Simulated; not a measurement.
Method: DFT PBE, scalar-relativistic, plane waves, PAW. Settings: cutoff 420 eV, Γ-centred meshes spaced at most about 0.3 Å⁻¹, and about 0.25 Å⁻¹ or finer for metals (2π included), Gaussian smearing. No spin polarisation.

Each guess is relaxed in cell and atoms at zero pressure, on a coarse mesh first where it starts far from rest and then on a converged one. The steps can't lower the symmetry of the start, but it can rise. Energies are static (0 K, no zero-point motion).

Two unrelaxed guesses for Sn2F:

Guess 1.

```cif
data_structure
_symmetry_space_group_name_H-M 'F-43m'
_symmetry_Int_Tables_number 216
_cell_length_a 6.3054
_cell_length_b 6.3054
_cell_length_c 6.3054
_cell_angle_alpha 90.000
_cell_angle_beta 90.000
_cell_angle_gamma 90.000
_cell_volume 250.70
loop_
_atom_site_label
_atom_site_type_symbol
_atom_site_symmetry_multiplicity
_atom_site_Wyckoff_symbol
_atom_site_fract_x
_atom_site_fract_y
_atom_site_fract_z
_atom_site_occupancy
Sn1 Sn 4 c 0.25000 0.25000 0.25000 1
Sn2 Sn 4 b 0.50000 0.00000 0.00000 1
F1 F 4 a 0.00000 0.00000 0.00000 1
```

Guess 2.

```cif
data_structure
_symmetry_space_group_name_H-M 'P-3m1'
_symmetry_Int_Tables_number 164
_cell_length_a 4.3699
_cell_length_b 4.3699
_cell_length_c 5.0028
_cell_angle_alpha 90.000
_cell_angle_beta 90.000
_cell_angle_gamma 120.000
_cell_volume 82.73
loop_
_atom_site_label
_atom_site_type_symbol
_atom_site_symmetry_multiplicity
_atom_site_Wyckoff_symbol
_atom_site_fract_x
_atom_site_fract_y
_atom_site_fract_z
_atom_site_occupancy
Sn1 Sn 2 d 0.33333 0.66667 0.31042 1
F1 F 1 a 0.00000 0.00000 0.00000 1
```

Question: Where do they end, and which end is lower?

Answer: Guess 2 ends lower, by 199 meV/atom. Guess 1: F-43m at 20.9 Å³/atom → F-43m at 25.1 Å³/atom; Guess 2: P-3m1 at 27.6 Å³/atom → P-3m1 at 21.4 Å³/atom. Counting F atoms around Sn (those within 1.25 times the shortest such distance or 1.15 times the sum of covalent radii, 1.27 where that leaves under three; the shortest distance is added where it exceeds 1.18 times the sum of covalent radii; a slash parts the counts of unlike sites), the end of guess 1 has Sn 4 from 2.9 Å/6 from 3.4 Å and the end of guess 2 has Sn 3 from 2.8 Å. End of guess 1. Conventional cell: a = 6.700 Å. Sn on its first site has 4 F at 2.90 Å and 4 Sn at 2.90 Å; Sn on its second site has 4 Sn at 2.90 Å and 6 F at 3.35 Å; around F lie 4 Sn at 2.90 Å and 6 Sn at 3.35 Å (long against covalent radii, as for large ions). End of guess 2. Conventional cell: a = 4.737 Å, c = 3.296 Å. Sn has 3 F at 2.84 Å, 8 Sn at 3.14–3.30 Å and 3 F at 3.72 Å; F has 6 Sn at 2.84 Å, 2 F at 3.30 Å and 6 Sn at 3.72 Å (long against covalent radii, as for large ions).

Ends held by symmetry can be saddle points. Neither end is the lowest form computed: that has space group Immm (No. 71) and lies 139 meV/atom below the better end. In P-3m1, F-43m an odd number of electrons in the primitive cell allows no gap without spin; a larger cell or a magnetic state could open one. Some structure types and database cells were kept out of the candidates from the start, so a known form may be missing.
